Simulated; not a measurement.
# YN (WC-type structure)

Computed with an electronic-structure code (plane waves, PAW, 420 eV cutoff): PBE, scalar-relativistic, no spin polarisation, Γ-centred 12×12×10 mesh, 0.05 eV Gaussian smearing; PAW files: the program's generated set soft_2.

```
Y N
1.0
     3.35472    0.00000    0.00000
    -1.67736    2.90527    0.00000
     0.00000    0.00000    3.05286
Y N
1 1
Direct
  0.00000 0.00000 0.00000
  0.66667 0.33333 0.50000
```

The start was a prototype's sites filled with these elements. The Crystallography Open Database lists the compound in space group Fm-3m (rock salt), so this is a trial structure.

The cell is relaxed to zero pressure at this level.

Path: Γ–M–K–Γ–A–L–H–A | L–M | H–K, with Γ = (0.000, 0.000, 0.000), M = (0.500, 0.000, 0.000), K = (0.333, 0.333, 0.000), A = (0.000, 0.000, 0.500), L = (0.500, 0.000, 0.500), H = (0.333, 0.333, 0.500) in reciprocal vectors of the calculation's cell.

Problem. Is it a metal or an insulator, and if it has a gap, where are the band edges on this path?

Solution. An insulator with a gap of 0.04 eV on the path, the valence band topping between Γ and M and the conduction band bottoming between Γ and M; the smallest direct gap is 0.04 eV.

Bands as a text map, energy in eV from the Fermi level (dashes), each leg drawn with the same width:
```
  4.86 |     *      ****           ***   *           *  **    *           *
  4.57 |   **     *            *      ***             **               *   
  4.29 |           *      **    * *    *                                   
  4.00 |  *         *    *      *                                       *  
  3.71 |               **      *      *                *                   
  3.43 | *           **     *    *                      *                **
  3.14 |*                    **   ****                   *                 
  2.86 |                             *                                     
  2.57 |              *                   **********    * ***      ***   **
  2.29 |             *          *     *                      *        ***  
  2.00 |            *  *               * *          *  *      *            
  1.71 |                                *            **                    
  1.43 |           *    *      *                               *           
  1.14 |          *      *                                                 
  0.86 |                                                        *          
  0.57 |   ***   *        *   *                                            
  0.29 |  *   ***          *                                     **        
  0.00 |**------------------**---------------------------------------------
 -0.29 |  *                *                                               
 -0.57 |   *   *          *                       *               **       
 -0.86 |    *** *        *    *                 ** **           **  *      
 -1.14 |   ****************       ****         *     *****     * **  *    *
 -1.43 |  *       *     *  *   ***    *       *                 *     *  * 
 -1.71 |**         *        ***        *     *         *      **        *  
 -2.00 | *          *  *    *           *   *                *         *   
 -2.29 |  *          **         *        ***          *   ***         *  **
 -2.57 |                   *              **              **         *  *  
 -2.86 |   *                                *  ***** *             **    * 
        Γ      M      K      Γ      A      L      H      AL       MH      K
```

Formal charges Y³⁺, N³⁻ balance and leave closed shells on every ion, so a gap is expected, but the run's is only 0.04 eV, under the smearing width; semilocal functionals make gaps too small.

Run time: the PBE single point behind this (2 atoms in its input) took 13 s of wall time on 2 threads of Arm Neoverse V2, with a peak memory of 0.36 GiB. Launch command: `dft run input.yaml --threads 2 --pin off --max-ram 2662MiB --backend cpu --events-out ev --progress --plain --runs-dir out`. The host was shared, and the program was a development build.
